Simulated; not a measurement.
Free-standing sheet of AlCl3 (a trial structure of the MX3 type), relaxed with PBE+D3(BJ):

```yaml
crystal:
  lattice:
    - [5.94990, 0.00000, 0.00000]
    - [-2.97495, 5.15277, 0.00000]
    - [0.00000, 0.00000, 32.00000]
  periodic: [true, true, false]
  atoms:
    - { symbol: Al, position: [0.33333, 0.66667, 0.50000] }
    - { symbol: Al, position: [0.66667, 0.33333, 0.50000] }
    - { symbol: Cl, position: [0.35813, 0.00000, 0.54173] }
    - { symbol: Cl, position: [0.00000, 0.35813, 0.54173] }
    - { symbol: Cl, position: [0.64187, 0.64187, 0.54173] }
    - { symbol: Cl, position: [0.64187, 0.00000, 0.45827] }
    - { symbol: Cl, position: [0.00000, 0.64187, 0.45827] }
    - { symbol: Cl, position: [0.35813, 0.35813, 0.45827] }
```

Method: DFT PBE+D3(BJ), scalar-relativistic, plane waves, PAW. Settings: cutoff 420 eV, Γ-centred mesh 6×6×1 on the computed 8-atom cell, Gaussian smearing of 0.02 eV; no spin polarisation. No periodic images along c.

- Band gap on the sampled k points: 5.53 eV
- Least direct gap: 5.53 eV (the gap is direct)
- Ionisation potential from the Kohn-Sham band edge: 7.91 eV
- Electron affinity from the Kohn-Sham band edge: 2.38 eV

**Question.** What does r2SCAN give at the same atoms (6×6×1 mesh, 500 eV)?

**Answer.** Band gap on the sampled k points 6.24 eV; least direct gap 6.24 eV (the gap is direct); ionisation potential from the Kohn-Sham band edge 8.30 eV; electron affinity from the Kohn-Sham band edge 2.06 eV.

Cost: 2 runs of about 3.8 core-minutes in all, on Intel Xeon Platinum 8488C (Sapphire Rapids) (shared hosts).